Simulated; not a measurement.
Input

```yaml
crystal:
  lattice:
    - [3.179264666, 0.0, 0.0]
    - [-1.589632333, 2.7533239661, 0.0]
    - [0.0, 0.0, 5.1568903903]
  atoms:
    - { symbol: Mg, position: [0.3333333333, 0.6666666667, 0.25] }
    - { symbol: Mg, position: [0.6666666667, 0.3333333333, 0.75] }
hamiltonian:
  xc: r2scan
  pseudopotentials:
    kind: paw_fr
    paw:
      Mg: "pseudopotentials/Mg.paw"
basis:
  ecutwfc: 500
  fft_grid_basis: typed
kpoints:
  mp_grid: { grid: [11, 11, 6], shift: [0, 0, 0] }
magnetization:
  noncollinear: true
  spin_orbit: true
scf:
  occupations: { method: fermi_dirac, width: 0.1 }
```

and its output:

```
Engine: dft, x86_64-unknown-linux-gnu
Pseudopotentials: kind: paw_fr
Pseudopotential: Mg, paw_fr, valence charge 10, recommended cutoff 500 eV (meta_gga) 
Functional definition: r2SCAN
  parameter k0 = 0.174
  parameter k1 = 0.065
  parameter a1 = 4.9479
  exchange = r2scan_x(k0 = k0, k1 = k1, a1 = a1)
  correlation = r2scan_c
non-collinear run that drives no moment, with spin-orbit: no starting moment large enough to seed its density (crystal.atoms[].spin), no starting occupations that ask for one, no magnetisation constraint and no magnetic field, so the semilocal B_xc is pinned to zero
Crystal: 2 atoms, lattice volume = 45.141 Å³
Basis set: ecut = 500 eV, 1105 PW (Γ), exchange–correlation on 96×96×160 points (64 copies of the dense FFT grid, shifted against one another)
Bands: 28, of which v1, the nominal top of the filled ones, is band 20 counted from 1 (19 counted from 0)
Symmetry: 24 space group operations + 24 with time reversal
Magnetic group: BNS 194.264 (UNI 1494), of the structure as read, at distance tolerance 3.6e-5 Å
k-points: 64 of 726
Projection manifold: j_resolved (fully-relativistic pseudo-atomic orbitals)
Non-local potential: Mg, projectors of the file, l = 0: 3, l = 1: 4, l = 2: 2
PAW form: soft (Blöchl's): semilocal exchange-correlation on the pseudo side does not see the compensation charge
PAW frozen core: Mg, regenerated for the run's functional (the file was generated under x = pbe(κ = 0.804, μ = 0.2195149727645171), c = pbe(β = 0.06672455060314922))
PAW one-centre angular grid: Mg, 302 points (default); XC on 397 of its mesh's 2593 points in the sphere
Initial density: superposition of atomic densities (chi_scale 0.1, normalization cell)
Initial wavefunctions: pseudopotential atomic-orbital guess
Functional: x = r2scan, c = r2scan; τ floored in thin density (d = 2e-4 eV/Å³)
iter 1 solved again at ethr=5.51e-4 eV; its pass at ethr=3.10e-3 eV (dr2=1.10e-1 eV) is discarded
SCF iter   1: F=—  HF=-3852.571836 eV  |F-HF|=—  |Δ(HF+E_count)|=         —  Δρ=1.51e-2  dr2=1.10e-1  dr2_τ=1.67e-4  dr2_m=0.00e0 (ungated)  ethr=5.51e-4  |M|=0.00e0 ∫|m|=0.00e0 μB  |m|>n=0.0e0 m-floor=0.0e0 τ_xc=0.0e0  β_m=0.30  ⟨swp⟩=1.2  Hψ=5896  notcnv=0
SCF iter   2: F=—  HF=-3852.652545 eV  |F-HF|=—  |Δ(HF+E_count)|=   8.07e-2  Δρ=1.27e-2  dr2=8.37e-2  dr2_τ=8.89e-5  dr2_m=0.00e0 (ungated)  ethr=5.48e-4  |M|=0.00e0 ∫|m|=0.00e0 μB  |m|>n=0.0e0 m-floor=0.0e0 τ_xc=0.0e0  β_m=0.61  ⟨swp⟩=2.0  Hψ=1273  notcnv=0
SCF iter   3: F=—  HF=-3852.682475 eV  |F-HF|=—  |Δ(HF+E_count)|=   2.99e-2  Δρ=2.60e-3  dr2=2.01e-3  dr2_τ=3.18e-5  dr2_m=0.00e0 (ungated)  ethr=4.19e-4  |M|=0.00e0 ∫|m|=0.00e0 μB  |m|>n=0.0e0 m-floor=0.0e0 τ_xc=0.0e0  β_m=0.66  ⟨swp⟩=2.0  Hψ=1280  notcnv=0
SCF iter   4: F=—  HF=-3852.682880 eV  |F-HF|=—  |Δ(HF+E_count)|=   4.05e-4  Δρ=3.79e-4  dr2=4.50e-5  dr2_τ=8.57e-7  dr2_m=0.00e0 (ungated)  ethr=1.00e-5  |M|=0.00e0 ∫|m|=0.00e0 μB  |m|>n=0.0e0 m-floor=0.0e0 τ_xc=0.0e0  β_m=0.80  ⟨swp⟩=2.0  Hψ=1057  notcnv=0
SCF iter   5: F=—  HF=-3852.682942 eV  |F-HF|=—  |Δ(HF+E_count)|=   6.16e-5  Δρ=6.62e-5  dr2=2.15e-6  dr2_τ=1.31e-8  dr2_m=0.00e0 (ungated)  ethr=2.25e-7  |M|=0.00e0 ∫|m|=0.00e0 μB  |m|>n=0.0e0 m-floor=0.0e0 τ_xc=0.0e0  β_m=0.75  ⟨swp⟩=2.0  Hψ=1540  notcnv=0
SCF iter   6: F=—  HF=-3852.682943 eV  |F-HF|=—  |Δ(HF+E_count)|=   8.88e-7  Δρ=2.39e-5  dr2=3.25e-7  dr2_τ=1.89e-9  dr2_m=0.00e0 (ungated)  ethr=1.07e-8  |M|=0.00e0 ∫|m|=0.00e0 μB  |m|>n=0.0e0 m-floor=0.0e0 τ_xc=0.0e0  β_m=0.87  ⟨swp⟩=1.0  Hψ=896  notcnv=0
SCF iter   7: F=-3852.682943 eV  HF=-3852.682943 eV  |F-HF|=2.82e-10  |Δ(HF+E_count)|=   1.29e-7  Δρ=1.12e-6  dr2=6.01e-10  dr2_τ=8.80e-12  dr2_m=0.00e0 (ungated)  ethr=5.00e-10  |M|=0.00e0 ∫|m|=0.00e0 μB  |m|>n=0.0e0 m-floor=0.0e0 τ_xc=0.0e0  ⟨swp⟩=2.0  Hψ=1797  notcnv=0
SCF 1 converged in 7 iterations: F = -3852.682943 eV  dr2 = 6.01e-10
SCF converged after 7 iterations
Magnetization: |M| = 0.0000 μB,  M = (+0.0000, +0.0000, +0.0000) μB
Absolute magnetization: 0.0000 μB (∫|m|)
  site 0: m = (+0.0000, +0.0000, +0.0000) μB, |m| = 0.0000 μB  (R = 1.31 Å)
  site 1: m = (+0.0000, +0.0000, +0.0000) μB, |m| = 0.0000 μB  (R = 1.31 Å)
Free energy (F): -3852.682943 eV
Harris-Foulkes:  -3852.682943 eV  (|F-HF|=2.82e-10)
Internal energy: -3852.667315 eV  (E = F + TS)
E sigma→0 (E₀):  -3852.675129 eV
Entropy (-TS):   -0.015628 eV (-7.814 meV/atom)
Fermi energy:    5.812776 eV
--- Per-component energies (eV) ---
  E_band       = -740.380519
  E_kinetic    = 148.770629
  E_local      = -3230.117264  (includes V_loc(G=0)·N_el)
  E_nonlocal   = 191.681410
  E_hartree    = 1153.782409
  E_xc         = -52.860349
  E_vxc        = -76.736144  (∫ρ·V_xc dr)
  E_paw        = -592.271467  (= ΣΔE_a)
  E_vpaw       = -86.546447  (= ΣTr[D̂ρ^β])
  E_aug_tail   = -0.000003  (compensation charges beyond the density's cutoff)
  E_vtau       = 5.001491  (kinetic-family band-sum trace: ∫τ·v_τ [+ j·A + Jᵃ·Aᵃ] dr)
  E_ewald      = -1471.599054
  E_core_change = -0.053625  (= ΣΔE_core)
  E_smearing   = -0.015628  (= −TS)
  E_closure    = -0.000000  (closes the sum)
  Σ components = -3852.682943   (vs F -3852.682943, Δ=0.00e0)
```

Cost: the run behind this (2 atoms in its input) needed 22 s on one thread (processor not recorded). The program was a development build.
